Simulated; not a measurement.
Zincblende BAs, relaxed with r2SCAN. The symmetry is F-43m (No. 216, cubic); conventional cell a = 4.784 Å, 13.68 Å³ an atom. Around B lie 4 As at 2.07 Å; around As lie 4 B at 2.07 Å.

The axes x, y and z are those of this cell:
```xyz
2
Lattice="0.0000 2.3919 2.3919 2.3919 0.0000 2.3919 2.3919 2.3919 0.0000" Properties=species:S:1:pos:R:3 pbc="T T T"
B     0.0000    0.0000    0.0000
As    1.1959    1.1959    1.1959
```

Unstrained: With PBE the valence top lies at Γ and the conduction bottom at Γ–X (0.80 of the way from Γ), 1.188 eV higher; the smallest vertical gap, at Γ, is 3.276 eV. r2SCAN gives an indirect gap of 1.375 eV, from Γ to Γ–X (0.80 of the way from Γ); the least direct gap is 3.437 eV at Γ. With HSE06 the valence top lies at Γ and the conduction bottom at Γ–X (0.80 of the way from Γ), 1.833 eV higher; the smallest vertical gap, at Γ, is 4.112 eV. Meshes: PBE 10×10×10, r2SCAN 10×10×10, HSE06 6×6×6. Strains are changes of length per length, and xy shears are angles. After each strain the atoms were relaxed again with r2SCAN within the symmetry that the strain leaves, so tilts or polar shifts that break it weren't tested; points keep the names that they have in the unstrained zone. No spin polarisation and no zero-point or thermal motion.

Task: Apply xy shear, engineering strain (angle) -3.75 %. How far does the gap move, against the unstrained cell?

Result: PBE: the gap goes from 1.188 to 0.913 eV (-0.275 eV); the edges go from Γ → Γ–X (0.80) to Γ → Γ–X (0.89); with r2SCAN the top three valence levels at Γ, degenerate before, become 1+1+1 from the top over 291 meV. r2SCAN: the gap goes from 1.375 to 1.088 eV (-0.287 eV); the edges go from Γ → Γ–X (0.80) to Γ → Γ–X (0.89). HSE06: the gap goes from 1.833 to 1.552 eV (-0.281 eV); the edges go from Γ → Γ–X (0.80) to Γ → Γ–X (0.89). The r2SCAN energy rises by 9.5 meV an atom.

Task: Estimate what isotropic +3.17 % on every length does to the gap.

Result: PBE: the gap goes from 1.188 to 1.277 eV (+0.089 eV); the edges go from Γ → Γ–X (0.80) to Γ → Γ–X (0.79). r2SCAN: the gap goes from 1.375 to 1.464 eV (+0.089 eV); the edges go from Γ → Γ–X (0.80) to Γ → Γ–X (0.79). HSE06: the gap goes from 1.833 to 1.917 eV (+0.084 eV); the edges go from Γ → Γ–X (0.80) to Γ → Γ–X (0.79). The r2SCAN energy rises by 49.3 meV an atom.

Task: One strain changed the r2SCAN stress by xx +1.46, yy +0.34, zz +0.34 GPa (compression positive) and the gap by -0.080 eV (PBE), -0.086 eV (r2SCAN), -0.084 eV (HSE06). Which kind of strain was it, and roughly how large?

Result: Uniaxial -0.5 % along x, other directions held. The pattern of the stress gives the kind; the size needs the stiffness, so it is an estimate.

The runs are scalar-relativistic, without spin-orbit coupling.

Where an edge lies off the special points, it is a point of the mesh or the k point where a search put PBE's edge or least direct gap, reused for the other functionals, whose own edges may lie a little apart.

The meshes of the hybrids are coarse, so their gaps aren't converged to the digits shown.

The splittings at Γ are without spin-orbit coupling, which regroups them where it is of like size or larger.

Wall-clock times with 2 atoms in the input: PBE single point (4 runs), 1.6 to 3.5 s each; r2SCAN single point (4 runs), 3.1 to 7.6 s each; HSE06 single point (4 runs), 35 to 53 s each. They ran on 2 to 4 threads of Arm Neoverse N1 (where recorded). Each time covers all that its run computed. Some hosts were shared, and the program was a development build.
